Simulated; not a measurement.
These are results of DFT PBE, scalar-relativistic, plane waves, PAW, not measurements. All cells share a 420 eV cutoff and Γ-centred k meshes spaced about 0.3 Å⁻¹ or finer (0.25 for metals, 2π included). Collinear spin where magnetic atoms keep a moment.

Relaxed structures of ZnNi, with energies over the first row. Coordination counts all near atoms (those within 1.25 times the shortest distance at each site; a plus sign parts nearer from farther groups).

```tsv
#	form	sites	V (Å³/atom)	coordination	ΔE (meV/atom)	moments
1	NaTl (B32) type, Fd-3m	Zn 8a; Ni 8b	12.2	Zn 8+6, Ni 8+6	0	no moments
2	P4/nmm	Zn 2c; Ni 2c	12.5	Zn 12, Ni 12	24	no moments
```

A further structure, relaxed alike (no moments):

Space group P4/mmm (No. 123). a = 2.713 Å, b = 2.713 Å, c = 3.280 Å, α = 90.00°, β = 90.00°, γ = 90.00°
```json
{"atom": "Zn", "site": "1d", "symmetry": "4/mmm", "x": "0.5000", "y": "0.5000", "z": "0.5000"}
{"atom": "Ni", "site": "1a", "symmetry": "4/mmm", "x": "0.0000", "y": "0.0000", "z": "0.0000"}
```

Task: Place it among the others.

Result: It is the lowest, 120 meV/atom below row 1, with space group P4/mmm (No. 123) and 12.1 Å³/atom; it is of the CuAu (L1_0) type. Counting all near atoms, this cell has Zn 12, Ni 12 and row 1 has Zn 8+6, Ni 8+6. Zn is surrounded by 8 Ni at 2.52 Å and 4 Zn at 2.71 Å; Ni is surrounded by 8 Zn at 2.52 Å and 4 Ni at 2.71 Å.

For metals, differences of a few meV/atom aren't resolved. Trial moments fell under 0.15 μB along the way in P4/mmm, Fd-3m and P4/nmm; another start might hold them. Cells relaxed within their symmetry can be saddle points. The part of the Crystallography Open Database at hand lists ZnNi in space groups No. 123, 216, 221, among them P4/mmm; no cell here was matched to those entries. Some types were kept out of the candidates beforehand, so the set may lack a known form.

Run times: 6 of the runs behind this (PBE cell relaxation; inputs of 2 to 4 atoms) took 19 s to 1.9 min of wall time each (median 38 s), on one thread of Arm Neoverse V1. Launch command: `dft run input.yaml --threads 1 --pin off --max-ram 2560MiB --backend cpu --events-out ev --progress --plain --runs-dir out`. The hosts were shared with other jobs. The program was a development build.
